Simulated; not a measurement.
## An added Al started as a split pair with an O atom in corundum Al2O3, 121 atoms, charge +1

All numbers come from an electronic-structure code (PAW, plane waves, no spin–orbit coupling) at the single k point (¼, ¼, ¼) without its symmetry partners. The atoms were relaxed with PBEsol in a fixed cell; other functionals are single points on those atoms unless said otherwise. The valence top and gap of the host come from its small cell on a dense mesh, with the band extrema sought between the mesh points, lined up by the mean potential, PBEsol gap 6.03 eV, HSE06 gap 7.99 eV. The charge correction uses an assumed dielectric constant of 10.

Cell: a = 9.548 Å, b = 9.548 Å, c = 13.014 Å, α = 90.00°, β = 90.00°, γ = 120.00°.

Nearest atoms after relaxation, from the placed atom (for vacancies from the middle of the vacant sites): O at 1.75 Å, O at 1.75 Å, O at 1.75 Å, Al at 2.23 Å, O at 2.82 Å, O at 2.82 Å, O at 2.82 Å, Al at 2.88 Å.

Chemical potentials μ are those of reference phases of the elements at zero temperature by the same functional (the usual solids, diamond for C, grey Sn, and the molecules H2, N2, O2, F2, Cl2, Br2 and S8).

```tsv
functional	E(defect) − E(host) − Σ nμ + q·E_VBM (eV)	monopole (eV)	alignment (eV)	formation energy at E_F = VBM (eV)	moment (μB)	wall time, shared host
PBEsol	4.79	0.19	0.07	5.05	0 (no spin)	18 s on NVIDIA GB200 (relaxation)
```

(1) Estimate the formation energy and moment that HSE06 gives on these atoms.

HSE06 one-electron levels near the gap (the ten most localised at most), from the host's valence top, not corrected for the charge's images:

```csv
level (eV),spin,filling,atoms sharing it,element of the atom with most weight
5.60,both,2.00,5.7,Al
```

All elements are taken at their own reference at once; growth conditions shift these energies, within the limits that competing phases set.

One k point and a cell of this size can leave errors of several tenths of an eV in such numbers.

## Answers

(1) 4.02 eV at E_F = VBM (3.76 eV before the monopole term 0.19 eV and the alignment 0.07 eV), moment 0 (no spin).
